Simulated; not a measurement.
**Notes on K₂IrCl₆**

```
CELL_PARAMETERS angstrom
0.00000 4.93723 4.93723
4.93723 0.00000 4.93723
4.93723 4.93723 0.00000
ATOMIC_POSITIONS crystal
Ir 0.00000 0.00000 0.00000
K 0.25000 0.25000 0.25000
K 0.75000 0.75000 0.75000
Cl 0.76713 0.23287 0.23287
Cl 0.23287 0.76713 0.76713
Cl 0.23287 0.76713 0.23287
Cl 0.76713 0.23287 0.76713
Cl 0.23287 0.23287 0.76713
Cl 0.76713 0.76713 0.23287
```

The numbers come from plane-wave PAW DFT: r2SCAN, with U_eff = 3.07 eV on Ir d (all-electron-ortho-atomic projectors), collinear spin, 500 eV, 4×4×4 Γ-centred k points, fermi-dirac occupations (width 0.1 eV). Nothing was relaxed.

Magnetic state (reached from a saved solution, and it need not be the lowest): Ir1 up.

(1) What do density and ELF say about some of the short contacts?

(2) Which atom feels the largest force, and which way?

(3) What is the band gap?

(4) Is the cell too large or too small?

Origin: a known structure type with other elements, at an estimated volume, so it need not be a known compound. Caveats: no spin-orbit coupling, which can shift this gap by tenths of an eV.

It took 4 min on 2 threads of Intel(R) Xeon(R) Platinum 8259CL CPU @ 2.50GHz (Skylake/Cascade Lake), on a shared host, peak memory 2.5 GiB, starting from a saved density. The time holds forces, stress, Bader, DOS, bands, ELF.

## Answers

(1) Ir–Cl at 2.30 Å: least valence density 0.72 e/Å³ and ELF 0.39 there. K–Cl at 3.50 Å: least valence density 0.04 e/Å³ and ELF 0.01 there, so no covalent bond. These are pseudo-fields; inside the PAW spheres they differ from the all-electron ones.

(2) The largest is on Cl9 (and as large on other atoms): 0.63 eV/Å, components (-0.02, -0.02, -0.62). It makes 177° with the line to a nearest neighbour, Ir1 at 2.30 Å, pointing away from it.

(3) The gap is 1.03 eV, indirect or between spins (the least direct gap found is 1.37 eV).

(4) The pressure is 1.4 GPa (compression positive), so with the atoms held at these fractions the cell would first expand.
